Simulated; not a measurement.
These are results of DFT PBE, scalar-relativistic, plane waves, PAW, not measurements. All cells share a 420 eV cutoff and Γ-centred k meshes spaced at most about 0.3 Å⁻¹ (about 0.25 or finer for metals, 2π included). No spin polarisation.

Temperature and zero-point effects are left out.

Problem. Order these relaxed structures of Nb₂PdS₅ by energy, lowest first, with the energy over the lowest of them.
A.

```
Nb Pd S
1.0
     2.38037   -5.92602    0.00000
     2.38037    5.92602    0.00000
     0.00000    0.00000   12.42577
Nb Pd S
4 2 10
Direct
  0.11278 0.88722 0.93151
  0.11278 0.88722 0.56849
  0.88722 0.11278 0.43151
  0.88722 0.11278 0.06849
  0.77553 0.22447 0.75000
  0.22447 0.77553 0.25000
  0.92709 0.07291 0.88238
  0.92709 0.07291 0.61762
  0.65965 0.34035 0.92325
  0.65965 0.34035 0.57675
  0.07291 0.92709 0.38238
  0.07291 0.92709 0.11762
  0.34035 0.65965 0.42325
  0.34035 0.65965 0.07675
  0.22727 0.77273 0.75000
  0.77273 0.22727 0.25000
```

B.

```
Nb Pd S
1.0
     1.73872   -6.87898    0.00000
     1.73872    6.87898    0.00000
     0.00000    0.00000   15.49016
Nb Pd S
4 2 10
Cartesian
  1.7387 -3.9227 9.4036
  1.7387 -3.9227 13.8317
  1.7387 3.9227 6.0866
  1.7387 3.9227 1.6585
  1.7387 2.4556 11.6176
  1.7387 -2.4556 3.8725
  1.7387 1.2131 13.6589
  1.7387 1.2131 9.5763
  1.7387 -2.7622 11.6176
  1.7387 4.5708 8.5871
  1.7387 4.5708 14.6482
  1.7387 -1.2131 1.8312
  1.7387 -1.2131 5.9138
  1.7387 2.7622 3.8725
  1.7387 -4.5708 6.9031
  1.7387 -4.5708 0.8420
```

C.

```
Nb Pd S
1.0
     6.27945   -1.65189    0.00000
     6.27945    1.65189    0.00000
    -4.76860    0.00000   15.01633
Nb Pd S
4 2 10
Direct
  0.43051 0.43051 0.81817
  0.56949 0.56949 0.18183
  0.85516 0.85516 0.62428
  0.14484 0.14484 0.37572
  0.00000 0.00000 0.50000
  0.00000 0.00000 0.00000
  0.35328 0.35328 0.49642
  0.64672 0.64672 0.50358
  0.16908 0.16908 0.11657
  0.83092 0.83092 0.88343
  0.92074 0.92074 0.11729
  0.07926 0.07926 0.88270
  0.74327 0.74327 0.30830
  0.25673 0.25673 0.69170
  0.50574 0.50574 0.69048
  0.49427 0.49427 0.30952
```

Solution. C (0 meV/atom), B (74 meV/atom), A (281 meV/atom). Forms: C C2/m; B Cmcm; A Cmcm. Counting S atoms around Nb and Pd (those within 1.25 times the shortest such distance or 1.15 times the sum of covalent radii, 1.27 where that leaves under three; a slash parts the counts of unlike sites): C has Nb 6/7, Pd 4; B has Nb 6, Pd 4; A has Nb 5, Pd 6. Origin: A and B, invented; C, reached from a Materials Project cell, among other starts.

Weakly bound directions are ill-defined at this level, which has no dispersion term (Cmcm at 23.2 Å³/atom), and this can change margins and order among such cells. Cells relaxed within their symmetry can be saddle points. Some types were kept out of the candidates beforehand, so the set may lack a known form.
